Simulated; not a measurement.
Level of theory: DFT PBE, scalar-relativistic, plane waves, PAW. All cells share a 420 eV cutoff and Γ-centred k meshes spaced about 0.3 Å⁻¹ or finer (0.25 for metals, 2π included). No spin polarisation.

All energies are static (0 K, no zero-point motion).

Two relaxed structures of TaAl5B:

1.

```xyz
14
Lattice="1.8204 -18.5981 0.0000 1.8204 18.5981 0.0000 0.0000 0.0000 3.0526" Properties=species:S:1:pos:R:3 pbc="T T T"
Ta    1.8204    1.2643    0.7632
Ta    1.8204   -1.2643    2.2895
Al    1.8204  -10.0419    2.2895
Al    1.8204   10.0419    0.7632
Al    1.8204   -7.1194    2.2895
Al    1.8204  -15.7991    2.2895
Al    1.8204   15.7991    0.7632
Al    1.8204   -4.1980    2.2895
Al    1.8204   12.9660    0.7632
Al    1.8204    4.1980    0.7632
Al    1.8204  -12.9660    2.2895
Al    1.8204    7.1194    0.7632
B     1.8204  -18.1550    2.2895
B     1.8204   18.1550    0.7632
```

2.

```xyz
7
Lattice="3.1966 0.0000 0.0000 0.0000 3.1966 0.0000 0.0000 0.0000 10.7289" Properties=species:S:1:pos:R:3 pbc="T T T"
Ta    0.0000    0.0000    0.0000
Al    1.5983    1.5983    8.6349
Al    1.5983    1.5983    2.0940
Al    0.0000    0.0000    7.0540
Al    0.0000    0.0000    3.6750
Al    1.5983    1.5983    5.3645
B     1.5983    1.5983    0.0000
```

Task: Which would you expect to be lower, and how large is the difference?

Result: Cell 1 is lower, by 159 meV/atom. Cell 1 has space group Cmcm (No. 63), 14.8 Å³/atom and no gap on its mesh; cell 2 has space group P4/mmm (No. 123), 15.7 Å³/atom and no gap. Counting Al or Ta atoms around B (for each partner element, those within 1.25 times its shortest distance or 1.15 times the sum of covalent radii, where it is the nearest in units of that sum or under 1.3; a plus sign parts groups by distance over the sum of covalent radii), cell 1 has B 6+1 and cell 2 has B 4+2. Cell 1 holds B–B chains (shortest 1.76 Å); in cell 2 the shortest B–B distance is 3.20 Å. The denser one is the lower, and pressure would at first widen the difference. In cell 1, around Ta lie 6 B at 2.50–2.51 Å, 5 Al at 2.83–2.93 Å, 4 Ta at 2.95–3.05 Å and 2 Ta at 3.64 Å; Al on its first site has 12 Al at 2.78–3.05 Å; B has 2 B at 1.76 Å, 1 Al at 2.36 Å and 6 Ta at 2.50–2.51 Å; 4 more sites not described. In cell 2, around Ta lie 4 B at 2.26 Å, 8 Al at 3.08 Å and 4 Ta at 3.20 Å; around Al on a site of symmetry 4mm lie 1 B at 2.09 Å, 4 Al at 2.76 Å, 4 Ta at 3.08 Å and 5 Al at 3.20–3.27 Å; B is surrounded by 2 Al at 2.09 Å and 4 Ta at 2.26 Å; 2 more sites not described. Both come from trial cells of a structure search, whose lowest cell (P-3m1, 15.5 Å³/atom) lies 26 meV/atom below the lower of the two.

Spin–orbit coupling, which can matter for Ta, is left out. Cells relaxed within their symmetry can be saddle points. Some structure types and database cells were kept out of the candidates from the start, so a known form may be missing.

Timing: 3 of the runs behind this (PBE cell relaxation; inputs of 7 to 14 atoms) took 45 s to 5 min of wall time each, on one thread of Intel Xeon Platinum 8488C (Sapphire Rapids). Launch command: `dft run input.yaml --threads 1 --pin off --max-ram 2560MiB --backend cpu --events-out ev --progress --plain --runs-dir out`. The hosts were shared, and the program was a development build.
